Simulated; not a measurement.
This guess for SnGe3 is about to be relaxed.

```
Sn Ge
1.0
     2.07500    1.19800    6.77667
    -2.07500    1.19800    6.77667
     0.00000   -2.39600    6.77667
Sn Ge
1 3
Direct
  0.00000 0.00000 0.00000
  0.87500 0.87500 0.87500
  0.50000 0.50000 0.50000
  0.37500 0.37500 0.37500
```

The calculation used an electronic-structure code, DFT PBE, scalar-relativistic, plane waves, PAW. Cutoff 420 eV, Gaussian smearing, Γ-centred meshes. Cell and atoms relax first on a coarse mesh, the cell is then made exact in the group found at 0.06 to 0.08 Å, and last on a converged mesh; the steps can't lower the symmetry of their start. No spin polarisation.

A guess keeps its type if space group and coordination stay and the shape of the cell changes little (axis ratios within about 15 %, angles within 6°); the volume may change.

Question: Does it keep its structure type, or change into something else?

Answer: It keeps its type. The symmetry stays R3m (No. 160). The volume per atom grows by 6.9 %, from 25.3 to 27.0 Å³. The shortest distance goes from 2.54 Å (Sn–Ge and Ge–Ge) to 2.49 Å (Ge–Ge). The ratio c/a of the conventional cell changes by a factor of 1.00. Counting neighbours within 15 % of an atom's shortest distance, the start has Ge 4, Sn 4 and the end Ge 4, Sn 4.

Energies over the elements count from the elements' standard structures at the same level, with no fitted energy shifts. The references include grey tin.

Question: At what energy does it end?

Answer: +0.04 eV/atom. A positive value: parting into the elements would lower its energy.

The last run used a 12×12×12 mesh for its 4-atom cell and Gaussian smearing of 0.10 eV. A structure relaxed within its symmetry needn't be a true minimum. Another cell of the same search, in I-42d, lies 20 meV/atom lower, so this cell isn't the stable form at this level.

Time and hardware: 3 of the runs behind this (PBE cell relaxation; inputs of 4 to 8 atoms) needed 61 s to 6.6 min of wall time each, on one thread of Arm Neoverse V1. Launch command: `dft run input.yaml --threads 1 --pin off --max-ram 2560MiB --backend cpu --events-out ev --progress --plain --runs-dir out`. The hosts were shared, so the times are rough. The program was a development build.
